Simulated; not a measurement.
Isolated molecules relaxed with PBE0-D4/def2-TZVP; ΔE leaves out vibrations. CCSD(T)/CBS is the MP2 limit (def2-TZVPP, def2-QZVPP) plus CCSD(T) − MP2 in def2-TZVPP, frozen cores. Elements past krypton have def2 core potentials. For I outer-core shells are correlated without core-valence functions, which leaves a few kJ/mol of doubt a bond. Scalar relativity is left out up to krypton. One conformer a species, not always the lowest.

Consider the ligand exchange at a Cu–I bond: `[Cu][I]` + tert-butanol → `CC(C)(C)[O][Cu]` + HI.

| species | CCSD(T)/CBS(def2) energy (Eh) |
| --- | --- |
| `[Cu][I]` | -1936.97972 |
| `CC(C)(C)O` | -233.41670 |
| `CC(C)(C)[O][Cu]` | -1872.29173 |
| HI | -298.03592 |

Question: Work out ΔE.

Answer: ΔE = (-1872.29173) + (-298.03592) − (-1936.97972) − (-233.41670) = 0.06877 Eh = +1.87 eV.

Largest T1 diagnostic among the species: 0.029, so the coupled-cluster value is less sure than usual.

The D4 term adds −0.09 eV with B3LYP and −0.05 eV with PBE0; it sums over pairs of atoms, weighted by their polarisabilities, and B3LYP, whose exchange is more repulsive, gets the larger term. From r2SCAN to r2SCAN0 (25 % exact exchange), in def2-TZVPP and without D4, ΔE moves by +0.26 eV.

B3LYP here is the variant with VWN-RPA as its local correlation; programs differ in this.

Wall times of runs on species here (2 to 15 atoms): PBE0-D4/def2-TZVPP single point (4 runs), 0.35 to 6 s each on 2 to 4 threads, plus one NVIDIA H100 GPU for one of the runs; CCSD(T)/def2-TZVPP single point (2 runs), 0.8 s to 17 min each on 2 to 4 threads. They ran on AMD EPYC 7R13 or Arm Neoverse V1 (where recorded). Some hosts and some GPUs were shared, and the program was a development build.
